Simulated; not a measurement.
# What a trial cell of Zr3Si2 relaxes into

The calculation used an electronic-structure code, DFT PBE, scalar-relativistic, plane waves, PAW. Cutoff 420 eV, Γ-centred k mesh, Gaussian smearing, no spin polarisation in the final step.

Zr3Si2 was placed on the corundum structure type (R-3c, No. 167), with Si in place of Al, Zr in place of O, at a guessed volume.

```xyz
10
Lattice="3.1077 1.7942 5.6564 -3.1077 1.7942 5.6564 0.0000 -3.5884 5.6564" Properties=species:S:1:pos:R:3 pbc="T T T"
Zr   -1.2042   -1.7942    7.0705
Zr    2.1559   -0.1458    7.0705
Zr   -0.9517    1.9400    7.0705
Zr    1.2042    1.7942    9.8987
Zr   -2.1559    0.1458    9.8987
Zr    0.9517   -1.9400    9.8987
Si    0.0000    0.0000   14.4608
Si    0.0000    0.0000   10.9930
Si    0.0000    0.0000    2.5084
Si    0.0000    0.0000    5.9762
```

Cell and atoms relax at zero pressure; the relaxation can't lower the symmetry of the start. After a coarse first stage the cell is made exact in the group found at 0.06 Å.

The zero of energy is the elements' standard structures at the same level; no fitted shifts are applied.

Question: Which crystal results?

Answer: It keeps R-3c (No. 167). The result has the corundum structure. Conventional cell: a = 6.466 Å, c = 17.581 Å. Around Zr lie 4 Si at 2.65–2.67 Å; around Si lie 1 Si at 2.56 Å and 6 Zr at 2.65–2.67 Å.

```
Zr Si
1.0
     3.23284    1.86648    5.86030
    -3.23284    1.86648    5.86030
     0.00000   -3.73297    5.86030
Zr Si
6 4
Direct
  0.11169 0.38831 0.75000
  0.75000 0.11169 0.38831
  0.38831 0.75000 0.11169
  0.88831 0.61169 0.25000
  0.25000 0.88831 0.61169
  0.61169 0.25000 0.88831
  0.82292 0.82292 0.82292
  0.67708 0.67708 0.67708
  0.17708 0.17708 0.17708
  0.32292 0.32292 0.32292
```

Question: What are its volume, energy, density and gap?

Answer: The volume per atom is 21.22 Å³, the density is 5.16 g/cm³ and the energy over the elements is -0.43 eV/atom. The gap on the 6×6×6 mesh is 0 eV (a metal).

The final run used a 6×6×6 mesh on its 10-atom cell and 0.10 eV smearing. For metals, differences of a few meV/atom aren't resolved. Symmetry constrained the relaxation, so the result can be a saddle point.

Cost: 3 runs of about 4.5 core-minutes in all, on Arm Neoverse V1 (shared hosts).